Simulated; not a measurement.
# How far is this Ga₄SbAs₃ from the hull?

Theory: DFT PBE, scalar-relativistic, plane waves, PAW. All cells share a 420 eV cutoff and Γ-centred k meshes spaced at most about 0.3 Å⁻¹ (about 0.25 or finer for metals, 2π included). No spin polarisation.

Formation energies are uncorrected and refer to the elements' standard structures at the same level.

All energies are static (0 K, no zero-point motion). The k mesh leaves some 4 meV/atom of noise in the energy of each metallic cell. These runs have no spin–orbit coupling, which can matter for Sb. The reference form of As is held partly by dispersion forces, which this level lacks.

The competitors are the elements and 8 reference phases of this chemical system (from databases or known types: Ga2SbAs, Ga3As, Ga3Sb, GaAs, GaSb, GaSb3, GaSbAs2, SbAs), relaxed at the same level; other known phases may be missing.

The candidate was reached from: Sb and As ordered on zinc blende sites.

```
Ga Sb As
1.0
     4.14844    0.00000    0.00000
     0.00000    4.14844    0.00000
     0.00000    0.00000   11.72929
Ga Sb As
4 1 3
Cartesian
  2.0742 0.0000 7.4895
  0.0000 2.0742 10.3176
  2.0742 0.0000 1.4117
  0.0000 2.0742 4.2398
  0.0000 0.0000 5.8646
  0.0000 0.0000 0.0000
  2.0742 2.0742 2.8263
  2.0742 2.0742 8.9029
```

Question: Into what would it decompose?

Answer: Its formation energy is -0.284 eV/atom. The lowest competing mixture at this composition is this:

```
phase      space group  source  share of atoms  ΔE_f (eV/atom)
 GaAs  F-43m (No. 216)     COD          0.7500          -0.352
 GaSb  F-43m (No. 216)     COD          0.2500          -0.166
```

The mixture lies at -0.305 eV/atom, and the candidate lies 21 meV/atom above it (22 meV/atom from unrounded values). The candidate matches no cell in the subsets of the Crystallography Open Database and the Materials Project at hand. That margin is within the range where metastable phases are often made. Whether it is a true minimum wasn't tested by phonons.
